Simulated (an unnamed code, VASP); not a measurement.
One calculation of Co, two programs

```
Co
1.0
     2.52228    0.00000    0.00000
    -1.26114    2.18436    0.00000
     0.00000    0.00000    4.06361
Co
2
Direct
  0.33333 0.66667 0.25000
  0.66667 0.33333 0.75000
```

Alike in both runs: task single point; functional PBE; k mesh 24 × 24 × 13; occupations fermi-dirac, width 0.1 eV; no spin polarisation.

|  | VASP | unnamed code |
| --- | --- | --- |
| version | VASP 6.6.1 | unnamed code |
| potentials or method | VASP PAW PBE potentials, release 64 (Co) | plane waves (420 eV) with PAW, scalar-relativistic |
| plane-wave cutoff (eV) | 520 | 420 |
| valence electrons in the cell | 18 | 34 |

|  | VASP | unnamed code | unnamed code less VASP |
| --- | --- | --- | --- |
| pressure (GPa) | -16.3 | -16.1 | +0.20 |
| largest component of the traceless stress (GPa) | 0.31 | 0.26 | -0.052 |

The functional is the same, so the differences come from potentials, cutoffs and numerics. The two sets of potentials don't hold the same shells in valence.

Caveats: so large a pressure means that the cell lies far from this level's equilibrium, or that cutoff or potentials fall short (VASP); the run has no spin polarisation. Spin polarisation is off, so any magnetic state and its effect on volume and gap are missing.
